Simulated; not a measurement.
The elements of this relaxed trial crystal are hidden behind letters.

```
lattice vectors (Å)
  -2.1802    2.1802    4.3564
   2.1802   -2.1802    4.3564
   2.1802    2.1802   -4.3564
fractional positions
X 0.0000 0.0000 0.0000
Z 0.2500 0.7500 0.5000
Z 0.7500 0.2500 0.5000
Z 0.5000 0.5000 0.0000
Q 0.0000 0.5000 0.5000
Q 0.7531 0.7531 0.0000
Q 0.5000 0.0000 0.5000
Q 0.2469 0.2469 0.0000
```

Method: DFT PBE, scalar-relativistic, plane waves, PAW. Cutoff 420 eV, Γ-centred 12×12×12 mesh (8-atom cell), Gaussian smearing of 0.10 eV, no spin polarisation.

| Quantity | Value |
| --- | --- |
| Space group | I4/mmm (No. 139) |
| Conventional cell | a = 4.360 Å, c = 8.713 Å |
| Volume per atom | 10.35 Å³ |
| Density | 12.98 g/cm³ |
| Energy over the elements | −0.09 eV/atom |
| Gap on the 12×12×12 mesh of the 8-atom cell | 0 eV (a metal) |

Energies are uncorrected and count from the elements' standard states at the same level.

Problem. X is a d-block element of period 4, Z is a d-block element of period 6 and Q is a p-block element of period 2. Which elements are they?

Solution. X = Ti, Z = W, Q = C, so the formula is TiW3C4. Density times volume gives a mean mass of 12.98 × 10.35/1.6605 = 80.9 u per atom, and this set has 80.9 u. Around Ti lie 6 C at 2.15–2.18 Å and 12 W at 3.08 Å; around W on a site of symmetry -4m2 lie 6 C at 2.18 Å, 4 Ti at 3.08 Å and 8 W at 3.08 Å; around C on a site of symmetry mmm lie 4 W at 2.18 Å and 2 Ti at 2.18 Å; 2 more sites not described. Other sets within the hints have nearly the same mass, so mass alone doesn't settle it; this one was computed.

Spin–orbit coupling, which can matter for W, is left out. A structure relaxed within its symmetry needn't be a true minimum. Another cell of TiW3C4 relaxed alike but with spin, in P-6m2, lies 60 meV/atom lower, so this cell isn't the stable form at this level.

Wall time of the runs with 8 atoms in the input, where recorded: PBE single point (2 runs), 6.6 to 25 s each; PBE cell relaxation (3 runs), 52 s to 6 min each. They ran on one thread of Arm Neoverse V2. Launch command: `dft run input.yaml --threads 1 --pin off --max-ram 2560MiB --backend cpu --events-out ev --progress --plain --runs-dir out`. Each time covers all that its run computed. The hosts were shared with other jobs. The program was a development build.
